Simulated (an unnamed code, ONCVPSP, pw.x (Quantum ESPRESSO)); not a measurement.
# From atom to crystal: ONCV potential for iron

iron (Fe), optimised norm-conserving Vanderbilt (ONCV), made with ONCVPSP 4.0.1.1 (patched build) (PBE, scalar-relativistic). Core [Ar], reference 3d6 4s2. Waves: 4s: rc 2.30 bohr, ncon 4, nbas 8, qcut 2.3 1/bohr, 3 projectors, debl 1.3 Ha; p scattering state at 0.16 Ha: rc 2.50 bohr, ncon 3, nbas 6, qcut 3.5 1/bohr, 2 projectors, debl 3.5 Ha; 3d: rc 1.30 bohr, ncon 4, nbas 9, qcut 11.3 1/bohr, 2 projectors, debl 3.1 Ha. Local part: polynomial inside 0.95 bohr (lpopt 5, dvloc0 0 Ha). Core correction: polynomial model core, fcfact 0.7.

In the p channel the program set the typed energies aside and used 0.050, 3.550 Ha.

Crystal test: bcc Fe in pw.x 7.5, no spin, 17³ k-points, Fermi–Dirac smearing 0.01 Ry, cutoffs 135/540 Ry. The reference is all-electron LAPW (unnamed code) with the same functional, mesh and smearing; V0 and B0 come from Birch–Murnaghan fits to the pressures at five volumes. Errors are pseudo minus all-electron; Δ is the rms difference of the E(V) curves that follow from these fits, minima aligned, over ±6 % about the mean V0. Mesh and smearing are coarse, so the numbers serve the comparison and aren't converged zero-temperature values; the lattice is a test structure that the element need not adopt. Spin polarisation and strong correlation are left out, which matters for this element.

| V (Å³/atom) | P all-electron (GPa) | P pseudo (GPa) |
| --- | --- | --- |
| 10.018 | 15.66 | 12.41 |
| 10.281 | 7.54 | 4.65 |
| 10.545 | 0.48 | -2.10 |
| 10.809 | -5.65 | -7.97 |
| 11.072 | -10.97 | -13.07 |

All-electron: a0 = 2.765 Å (V0 = 10.56 Å³/atom), B0 = 260.5 GPa.

Pseudopotential: mean pressure error (GPa): -2.63; a0 (Å): 2.755; a0 error (%): -0.33; B0 error (%): +0.2; Δ (meV/atom): 6.1. The largest radius (2.50 bohr) exceeds half the bond length (2.26 bohr), so the spheres overlap, which is one possible source of error among others. The generator flags a localised state at positive energy (s at 1 eV). Atomic configuration tests: 2 of 4 tests not solved or not reliable.

Problem. At the middle volume, how do free energy and pressure move when the wave cutoff is lowered (ecutrho kept at four times it)?

Solution.

```
cutoff (Ry)  shift of F (meV/atom)  shift of P (GPa)
         61               +16656.6           -751.73
         81                +2994.5           -253.57
        108                  +84.2            -16.08
```

The run at the middle volume (165 k-points, 7 iterations) took about 45 s on one core of a shared host (Neoverse-V2, 96 threads, 742 GiB, load 90).
